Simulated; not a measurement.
Method: DFT PBE, scalar-relativistic, plane waves, PAW. All cells share a 420 eV cutoff and Γ-centred k meshes spaced at most about 0.3 Å⁻¹ (2π included). No spin polarisation.

These are static total energies at zero pressure.

Two relaxed structures of Sc2AlN3:

A.

Space group P3m1 (No. 156). a = 3.335 Å, b = 3.335 Å, c = 8.278 Å, α = 90.00°, β = 90.00°, γ = 120.00°
```json
{"atom": "Sc", "site": "1b", "symmetry": "3m.", "x": "0.3333", "y": "0.6667", "z": "0.6740"}
{"atom": "Sc", "site": "1c", "symmetry": "3m.", "x": "0.6667", "y": "0.3333", "z": "0.3250"}
{"atom": "Al", "site": "1a", "symmetry": "3m.", "x": "0.0000", "y": "0.0000", "z": "0.0035"}
{"atom": "N", "site": "1b", "symmetry": "3m.", "x": "0.3333", "y": "0.6667", "z": "0.9323"}
{"atom": "N", "site": "1c", "symmetry": "3m.", "x": "0.6667", "y": "0.3333", "z": "0.5817"}
{"atom": "N", "site": "1a", "symmetry": "3m.", "x": "0.0000", "y": "0.0000", "z": "0.2334"}
```

B.

Space group P6_3mc (No. 186). a = 3.439 Å, b = 3.439 Å, c = 15.336 Å, α = 90.00°, β = 90.00°, γ = 120.00°
```csv
atom,site,symmetry,x,y,z
Sc,2b,3m.,0.3333,0.6667,0.3332
Sc,2b,3m.,0.3333,0.6667,0.6566
Al,2b,3m.,0.3333,0.6667,0.0011
N,2b,3m.,0.3333,0.6667,0.1243
N,2b,3m.,0.3333,0.6667,0.4737
N,2b,3m.,0.3333,0.6667,0.7961
```

Task: Which is lower in energy, and by how much?

Result: B is lower, by 65 meV/atom. A has Sc and Al ordered on zinc blende sites, space group P3m1 (No. 156), 13.3 Å³/atom and a gap of 2.67 eV on its mesh; B has Sc and Al ordered on wurtzite sites, space group P6_3mc (No. 186), 13.1 Å³/atom and a gap of 3.19 eV. In A, Sc on its first site has 4 N at 2.07–2.14 Å; Al has 4 N at 1.90–2.01 Å; around N on its first site lie 3 Al at 2.01 Å and 1 Sc at 2.14 Å; 3 more sites not described. In B, around Sc on its first site lie 4 N at 2.07–2.16 Å; around Al lie 1 N at 1.89 Å, 3 N at 2.03 Å, 6 Sc at 3.10–3.25 Å and 1 N at 3.14 Å; around N on its first site lie 1 Al at 1.89 Å and 3 Sc at 2.05 Å; 3 more sites not described. Both come from invented guesses. The lowest form computed isn't among them: it has Sc and Al ordered on rock salt sites, space group P-3m1 (No. 164), 10.5 Å³/atom and lies 104 meV/atom below the best shown.

Kohn–Sham gaps at this level usually fall short of measured ones. Cells relaxed within their symmetry can be saddle points. Some candidate types were left out of the draw beforehand, so a known form may be missing.

The wurtzite-type order B beats the zinc blende-type A by 65 meV/atom, but neither is the ground state among the structures computed: the rock salt order lies another 104 meV/atom lower and is much denser. That fits the chemistry of a Sc-rich nitride. Sc³⁺ is larger than Al³⁺ and its bonding to N is more ionic, with empty d states available, so it favours the octahedral sites of ScN, whereas Al alone is content with the tetrahedra of wurtzite AlN.

The same preference probably helps B over A. Wurtzite stacking places a further N on the polar axis behind each cation, so the cation–N layers can flatten towards fivefold coordination; zinc blende stacking offers no such path. B's coordinates do show flatter layers than A's, though for Al the process is far from complete, the axial N at 3.14 Å being no normal bond. The energy order doesn't show whether even the rock salt compound would resist separation into ScN and AlN.
